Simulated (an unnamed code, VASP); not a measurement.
NaCl: VASP beside the unnamed code

```
Na Cl
1.0
     3.97394    0.00000    0.00000
    -1.98697    3.44153    0.00000
     0.00000    0.00000    9.73413
Na Cl
3 3
Direct
  0.00000 0.00000 0.00000
  0.33333 0.66667 0.33333
  0.66667 0.33333 0.66667
  0.66667 0.33333 0.16667
  0.00000 0.00000 0.50000
  0.33333 0.66667 0.83333
```

The cell was built by a generator and needn't be a form met in nature.

Alike in both runs: task relaxation of cell and atoms; functional PBE; k mesh 9 × 9 × 4; occupations gaussian, width 0.02 eV; no spin polarisation.

|  | VASP | unnamed code |
| --- | --- | --- |
| version | VASP 6.6.1 | unnamed code |
| potentials or method | VASP PAW PBE potentials, release 64 (Na_pv, Cl) | scalar-relativistic, plane waves, PAW |
| plane-wave cutoff (eV) | 600 | 420 |
| valence electrons in the cell | 42 | 48 |

```tsv
	VASP	unnamed code	unnamed code less VASP
gap on the k mesh at the Fermi level, each at its own relaxed structure (eV)	4.99	5.00	+0.008
relaxed volume (Å³/atom)	23.13	23.08	-0.051
relaxed cell length with the largest relative difference (Å)	4.030	4.027	-0.0030
energy change over the relaxation (meV/atom)	-3	-3	0.0
```

The two sets of potentials don't hold the same shells in valence.

Caveats: an odd mesh through Γ misses points on the zone boundary, where band edges often lie. Expect the measured gap to be larger: semilocal functionals such as PBE lack the derivative discontinuity.

How long it took:

|  | VASP | unnamed code |
| --- | --- | --- |
| wall time | not given | 34 s |
| run on | 1 core | 1 thread |
| processor | Intel Xeon 6975P-C (Granite Rapids) | Intel Xeon Platinum 8488C (Sapphire Rapids) |
| launch command | `mpirun -np 1 vasp_std > vasp.out` | `dft run input.yaml --threads 1 --pin off --max-ram 2560MiB --backend cpu --events-out ev --progress --plain --runs-dir out` |

Each run was timed once on a host shared with other jobs, which can slow it. The unnamed code's time covers its whole relaxation, of 4 steps. The unnamed code was a development build.
